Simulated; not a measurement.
Here is an unrelaxed guess for MgNi₅Te₆.

```
Mg Ni Te
1.0
     4.27497    0.00000    0.00000
    -2.13749    3.70224    0.00000
     0.00000    0.00000   17.35270
Mg Ni Te
1 5 6
Direct
  0.00000 0.00000 0.00000
  0.00000 0.00000 0.33333
  0.00000 0.00000 0.66667
  0.00000 0.00000 0.16667
  0.00000 0.00000 0.50000
  0.00000 0.00000 0.83333
  0.33333 0.66667 0.08333
  0.33333 0.66667 0.41667
  0.33333 0.66667 0.75000
  0.66667 0.33333 0.25000
  0.66667 0.33333 0.58333
  0.66667 0.33333 0.91667
```

Method: DFT PBE, scalar-relativistic, plane waves, PAW. Plane waves to 420 eV, a k mesh through Γ of 6×6×1 on the computed 12-atom cell and Gaussian smearing (0.10 eV); collinear spin from starting moments 0.0 2.0 2.0 2.0 2.0 2.0 0.0 0.0 0.0 0.0 0.0 0.0 μB.

Energies over the elements count from the elements' standard structures at the same level, with no fitted energy shifts.

Task: How far from equilibrium is it?

Result: The pressure is -8.3 GPa (the mean over three directions, positive in compression), the largest force is 1.46 eV/Å, and the energy is −0.07 eV/atom against the elements. The shortest distance is 2.86 Å.

Task: Is it a good guess?

Result: A fair one: relaxing gains about 0.16 eV/atom (the start's value is from the coarse mesh, so the gain is rough) in 12 ionic steps and ends at −0.23 eV/atom on the finer mesh. The symmetry stays P-3m1 (No. 164). The volume per atom shrinks by 13.3 %, from 22.9 to 19.8 Å³. The shortest distance goes from 2.86 Å (Mg–Te and Ni–Te) to 2.62 Å (Ni–Ni). Conventional cell: a = 4.071 Å, c = 16.589 Å. Around Mg lie 6 Te at 2.94 Å and 2 Ni at 3.00 Å; Ni on a site of symmetry 3m has 2 Ni at 2.62–2.68 Å and 6 Te at 2.67–2.69 Å; Te on its first site has 3 Ni at 2.65 Å and 3 Mg at 2.94 Å; 4 more sites not described.

The last run used a 12×12×4 mesh (in the run's order of axes) for its 12-atom cell and Gaussian smearing of 0.10 eV. These runs have no spin–orbit coupling, which can matter for Te. The reference form of Te is held partly by dispersion forces, which this level lacks. Trial moments died out on the coarse mesh, so the last step has no spin; another magnetic start might hold. The relaxation can't lower the symmetry of the start, and the grade says only how near the guess is to its own end. A later test with randomly moved atoms came back to the same energy, though modes that don't fit the test's cell weren't probed.

Wall-clock times with 12 atoms in the input, where recorded: PBE single point, 55 s; PBE cell relaxation (2 runs), 3.1 to 6.2 min each. They ran on 4 threads of Intel Xeon at 2.5 GHz (Skylake/Cascade Lake). Launch command: `dft run input.yaml --threads 4 --pin off --max-ram 8192MiB --backend cpu --events-out ev --progress --plain --runs-dir out`. Each time covers all that its run computed. The hosts were shared, and the program was a development build.
